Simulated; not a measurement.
Cd3HgS4 (P-43m) at 3 levels of theory

One geometry, relaxed with PBE; plane waves with PAW potentials, scalar-relativistic unless the row names spin-orbit coupling. No spin polarisation but for the spin–orbit row. Gaps are the least over mesh and band path; pressure is positive in compression.

```cif
data_structure
_symmetry_space_group_name_H-M 'P-43m'
_symmetry_Int_Tables_number 215
_cell_length_a 5.9422
_cell_length_b 5.9422
_cell_length_c 5.9422
_cell_angle_alpha 90.000
_cell_angle_beta 90.000
_cell_angle_gamma 90.000
_cell_volume 209.82
loop_
_atom_site_label
_atom_site_type_symbol
_atom_site_symmetry_multiplicity
_atom_site_Wyckoff_symbol
_atom_site_fract_x
_atom_site_fract_y
_atom_site_fract_z
_atom_site_occupancy
Cd1 Cd 3 c 0.50000 0.00000 0.50000 1
Hg1 Hg 1 a 0.00000 0.00000 0.00000 1
S1 S 4 e 0.25189 0.74811 0.74811 1
```

```csv
level,cutoff (eV),k mesh,gap (eV),pressure (GPa)
PBE,420,6×6×6,0.62,0.0
PBE with spin-orbit coupling,420,6×6×6,0.61,-0.2
PBEsol,420,6×6×6,0.49,-2.9
```

Spin-orbit coupling matters for the bands of heavy elements and enters only rows that name it.

The structure comes from a generated guess; another structure or a mixture of phases may lie lower.

Wall times with 8 atoms in the input, where recorded: PBE cell relaxation, 2.2 min; PBEsol single point, 5.2 min; PBE single point, 5.3 min; PBE single point with spin-orbit coupling, 12 min. They ran on one thread of AMD EPYC (Zen 3). Each time covers all that its run computed. The hosts were shared with other jobs. The program was a development build.
